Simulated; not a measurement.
Below is a relaxed structure of Al4Co3Ni. The cell was found from a structure generator's guess, not taken from experiment.

Level of theory: DFT PBE, scalar-relativistic, plane waves, PAW. Cutoff 420 eV, Γ-centred mesh, Gaussian smearing, collinear spin.

```
Al Co Ni
1.0
     5.73342    0.00000    0.00000
     0.00000    5.73342    0.00000
     0.00000    0.00000    2.85984
Al Co Ni
4 3 1
Cartesian
  4.2877 4.2877 0.0000
  4.2877 1.4457 0.0000
  1.4457 4.2877 0.0000
  1.4457 1.4457 0.0000
  2.8667 2.8667 1.4299
  2.8667 0.0000 1.4299
  0.0000 2.8667 1.4299
  0.0000 0.0000 1.4299
```

Formation energies are uncorrected and refer to the elements' standard structures at the same level.

**Question.** Find its symmetry and describe it.

**Answer.** P4/mmm (No. 123). Conventional cell: a = 5.733 Å, c = 2.860 Å. Around Al lie 6 Co at 2.47–2.48 Å, 2 Ni at 2.49 Å and 6 Al at 2.84–2.89 Å; Co on a site of symmetry 4/mmm is surrounded by 8 Al at 2.47 Å and 6 Co at 2.86–2.87 Å; around Co on a site of symmetry mmm lie 8 Al at 2.48 Å, 4 Co at 2.86–2.87 Å and 2 Ni at 2.87 Å; Ni is surrounded by 8 Al at 2.49 Å, 2 Ni at 2.86 Å and 4 Co at 2.87 Å.

**Question.** How far does it lie from the elements in energy?

**Answer.** −0.60 eV/atom. Whether it is stable depends on the other phases of the system, which aren't compared here.

**Question.** Is it a metal?

**Answer.** Yes, bands cross the Fermi level on the 8×8×14 mesh.

**Question.** Which magnetic moments does it keep?

**Answer.** 0.08 μB per atom net, the space between the atoms included; by site: Co -0.3 (×2) μB.

The last run used collinear spin, an 8×8×14 mesh (in the run's order of axes) for its 8-atom cell and Gaussian smearing of 0.10 eV. Another magnetic order may lie lower. A structure relaxed within its symmetry needn't be a true minimum.

Wall-clock times with 8 atoms in the input, where recorded: PBE single point, 81 s; PBE cell relaxation (2 runs), 5.6 to 23 min each. They ran on one thread of Intel Xeon at 2.5 GHz (Skylake/Cascade Lake). Launch command: `dft run input.yaml --threads 1 --pin off --max-ram 2560MiB --backend cpu --events-out ev --progress --plain --runs-dir out`. Each time covers all that its run computed. The hosts were shared, and the program was a development build.
